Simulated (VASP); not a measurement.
A run of VASP 6.6.1 is set up as follows.

Contents of INCAR:

```
PREC     = Accurate       # precision mode
ENCUT    = 520            # plane-wave cutoff, eV
EDIFF    = 1E-6           # SCF threshold, eV
ISMEAR   = 0              # smearing method
SIGMA    = 0.02           # smearing width, eV
LREAL    = False          # projectors in reciprocal space
LASPH    = True           # aspherical terms in the spheres
NELM     = 60             # most SCF steps
ALGO     = Fast           # electronic algorithm
ISIF     = 2              # what is computed and relaxed
LWAVE    = False          # write WAVECAR
LCHARG   = True           # write CHGCAR
GGA      = PE             # functional
LELF     = True           # ELF
```

Contents of KPOINTS:

```
regular mesh
0
Gamma
  8 8 8
```

Contents of POSCAR:

```
HgS
1.0
    3.8423700000      0.0000000000      0.0000000000
   -1.9211800000      3.3275900000      0.0000000000
    0.0000000000      0.0000000000      3.4917800000
Hg S
1 1
Direct
    0.0000000000      0.0000000000      0.0000000000
    0.3333300000      0.6666700000      0.5000000000
```

Potentials or basis: VASP PAW PBE potentials, release 64 (Hg, S).

Command:

```console
$ cat potpaw_PBE.64/Hg/POTCAR potpaw_PBE.64/S/POTCAR > POTCAR
$ mpirun -np 1 vasp_std > vasp.out
```

Estimate the band gap on the k mesh.

none (metal or under the smearing width).

What does it give for the pressure?

0.3 GPa.

Stress tensor (GPa, compression positive):
```
 0.47  0.00  0.00
 0.00  0.47  0.00
 0.00  0.00 -0.05
```

Spin-orbit coupling is left out, which matters for the levels of Hg.

The VASP run behind this (2 atoms in its input) needed 28 s of wall time on one MPI rank of Intel Xeon 6975P-C (Granite Rapids). The host was shared with other jobs, which can slow a run.
